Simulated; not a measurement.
Input

```yaml
crystal:
  lattice:
    - [3.2767452804, 0.0, 0.0]
    - [-1.6383726402, 2.8377446546, 0.0]
    - [0.0, 0.0, 3.2401218123]
  atoms:
    - { symbol: P, position: [0.3333333333, 0.6666666667, 0.25] }
    - { symbol: P, position: [0.6666666667, 0.3333333333, 0.75] }
hamiltonian:
  xc: pbesol
  pseudopotentials:
    kind: paw
    paw:
      P: "pseudopotentials/P.paw"
basis:
  ecutwfc: 420
  fft_grid_basis: typed
kpoints:
  mp_grid: { grid: [13, 13, 11], shift: [0, 0, 0] }
magnetization:
  spin_polarized: false
scf:
  occupations: { method: fermi_dirac, width: 0.1 }
  lower_state_search: "off"
output:
  stress: true
```

and its output:

```
Warning: the record states the generating functional pbe (its physics header spells it `PBE`), which answers neither for hamiltonian.xc's functional nor for the pbesol family's — results may be inconsistent (PPs are generated against a specific XC)
Engine: dft, x86_64-unknown-linux-gnu
Pseudopotentials: kind: paw
Pseudopotential: P, paw, valence charge 5, recommended cutoff 420 eV (normal) 
Functional definition: PBEsol
  exchange = pbesol_x
  correlation = pbesol_c
Crystal: 2 atoms, lattice volume = 30.128 Å³
Basis set: ecut = 420 eV, 611 PW (Γ)
Bands: 9, of which v1, the nominal top of the filled ones, is band 5 counted from 1 (4 counted from 0)
Symmetry: 24 space group operations
Space group: P63/mmc (ITA 194), of the structure as read, at distance tolerance 3.1e-5 Å
k-points: 126 of 1859
Non-local potential: P, projectors of the file, l = 0: 2, l = 1: 2, l = 2: 2
PAW form: soft (Blöchl's): semilocal exchange-correlation on the pseudo side does not see the compensation charge
PAW frozen core: P, regenerated for the run's functional, and the local potential with it (the file was generated under x = pbe(κ = 0.804, μ = 0.2195149727645171), c = pbe(β = 0.06672455060314922))
PAW one-centre angular grid: P, 110 points (default); XC on 64 Gauss nodes
Initial density: superposition of atomic densities (neutral atoms: chi_scale 0, normalization atom), corrected by the library's trained network
Initial wavefunctions: pseudopotential atomic-orbital guess
Functional: x = pbesol(κ = 0.804, μ = 0.12345679012345678), c = pbesol(β = 0.046)
SCF iter   1: F=—  HF=-1479.529548 eV  |F-HF|=—  |Δ(HF+E_count)|=         —  Δρ=3.82e-3  dr2=2.17e-3  ethr=1.77e-3  ⟨swp⟩=5.7  Hψ=9059  notcnv=0
SCF iter   2: F=—  HF=-1479.529775 eV  |F-HF|=—  |Δ(HF+E_count)|=   2.27e-4  Δρ=2.21e-3  dr2=7.66e-4  ethr=2.17e-5  ⟨swp⟩=1.9  Hψ=2358  notcnv=0
SCF iter   3: F=—  HF=-1479.529953 eV  |F-HF|=—  |Δ(HF+E_count)|=   1.78e-4  Δρ=1.15e-4  dr2=5.11e-6  ethr=7.66e-6  ⟨swp⟩=2.3  Hψ=1774  notcnv=0
SCF iter   4: F=—  HF=-1479.529950 eV  |F-HF|=—  |Δ(HF+E_count)|=   2.50e-6  Δρ=3.42e-5  dr2=2.77e-7  ethr=5.11e-8  ⟨swp⟩=2.6  Hψ=1791  notcnv=0
iter 5 did not close the SCF: its close was put off for the readings that it lacked (scf_convergence_deferred on its scf_iter line)
SCF iter   5: F=-1479.529950 eV  HF=-1479.529950 eV  |F-HF|=1.11e-8  |Δ(HF+E_count)|=   6.01e-8  Δρ=9.08e-6  dr2=2.19e-8  ethr=2.77e-9  ⟨swp⟩=1.3  Hψ=1236  notcnv=0
SCF iter   6: F=-1479.529950 eV  HF=-1479.529950 eV  |F-HF|=4.57e-11  |Δ(HF+E_count)|=   8.56e-9  Δρ=5.76e-7  dr2=8.94e-11  ethr=2.19e-10  ⟨swp⟩=2.1  Hψ=3737  notcnv=0
SCF 1 converged in 6 iterations: F = -1479.529950 eV  dr2 = 8.94e-11
SCF converged after 6 iterations
Free energy (F): -1479.529950 eV
Harris-Foulkes:  -1479.529950 eV  (|F-HF|=4.57e-11)
Internal energy: -1479.503627 eV  (E = F + TS)
E sigma→0 (E₀):  -1479.516789 eV
Entropy (-TS):   -0.026324 eV (-13.162 meV/atom)
Fermi energy:    10.488006 eV
--- Per-component energies (eV) ---
  E_band       = 39.006951
  E_kinetic    = 140.733752
  E_local      = -55.947203  (includes V_loc(G=0)·N_el)
  E_nonlocal   = 67.150438
  E_hartree    = 12.189025
  E_xc         = -122.552873
  E_vxc        = -122.229596  (∫ρ·V_xc dr)
  E_paw        = -1107.951609  (= ΣΔE_a)
  E_vpaw       = -15.078459  (= ΣTr[D̂ρ^β])
  E_aug_tail   = 0.000006  (compensation charges beyond the density's cutoff)
  E_ewald      = -413.217354
  E_core_change = 0.092192  (= ΣΔE_core)
  E_smearing   = -0.026324  (= −TS)
  E_closure    = 0.000000  (closes the sum)
  Σ components = -1479.529950   (vs F -1479.529950, Δ=0.00e0)
--- Stress (GPa, compression-positive) ---
       -2.759983       0.000000       0.000000
        0.000000      -2.759983       0.000000
        0.000000       0.000000      -4.315186
  P = ⅓ Tr σ = -3.2784 GPa (-32.784 kbar)
```

Cost: the PBEsol equation of state behind this (2 atoms in its input) needed 0.83 s (wall time) on 2 threads of Intel Xeon 6975P-C (Granite Rapids). The host was shared, so the time is rough. The program was a development build.
